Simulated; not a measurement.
# Energy, volume and coordination in Sc₃BP₄

The calculation used DFT PBE, scalar-relativistic, plane waves, PAW. All cells share a 420 eV cutoff and Γ-centred k meshes spaced at most about 0.3 Å⁻¹ (about 0.25 or finer for metals, 2π included). No spin polarisation.

Temperature and zero-point effects are left out. Rows are sorted by volume; energies count from the lowest form computed. Coordination counts P atoms around B and Sc (those within 1.25 times the shortest such distance or 1.15 times the sum of covalent radii, 1.27 where that leaves under three; a plus sign parts nearer from farther groups; a slash parts the counts of unlike sites).

| row | form | source | atoms | coordination | V (Å³/atom) | gap on mesh (eV) | ΔE (meV/atom) |
| --- | --- | --- | --- | --- | --- | --- | --- |
| 1 | I-43m | invented | 8 | Sc 4+4, B 4 | 16.5 | 0 | 202 |
| 2 | P-42_1c | invented | 16 | Sc 6/8, B 4 | 16.9 | 0 | 129 |
| 3 | P1 | invented | 8 | Sc 6, B 3 | 18.1 | 0 | 141 |
| 4 | R3m | invented | 8 | Sc 6, B 3 | 18.7 | 0 | 0 |
| 5 | Fmm2 | invented | 8 | Sc 6, B 2 | 19.1 | 0 | ? |

The cell of row 5:

```cif
data_structure
_symmetry_space_group_name_H-M 'Fmm2'
_symmetry_Int_Tables_number 42
_cell_length_a 7.3745
_cell_length_b 10.8971
_cell_length_c 7.6046
_cell_angle_alpha 90.000
_cell_angle_beta 90.000
_cell_angle_gamma 90.000
_cell_volume 611.11
loop_
_atom_site_label
_atom_site_type_symbol
_atom_site_symmetry_multiplicity
_atom_site_Wyckoff_symbol
_atom_site_fract_x
_atom_site_fract_y
_atom_site_fract_z
_atom_site_occupancy
Sc1 Sc 8 b 0.25000 0.25000 0.45661 1
Sc2 Sc 4 a 0.50000 0.00000 0.71439 1
B1 B 4 a 0.50000 0.00000 0.36875 1
P1 P 8 c 0.00000 0.24489 0.20852 1
P2 P 8 d 0.23319 0.00000 0.94452 1
```

Problem. How far above the lowest form does the open row lie?

Solution. 144 meV/atom, which puts it level, within the accuracy, with row 3 and below row 1. The shortest distance is 1.81 Å (B–P) in row 5 and 1.91 Å (B–P) in the lowest form (row 4).

An observed structure of this formula, if there is one, may be missing.

The k mesh leaves some 4 meV/atom of noise in the energy of each metallic cell. Cells relaxed within their symmetry can be saddle points. Some types were kept out of the candidates beforehand, so the set may lack a known form.
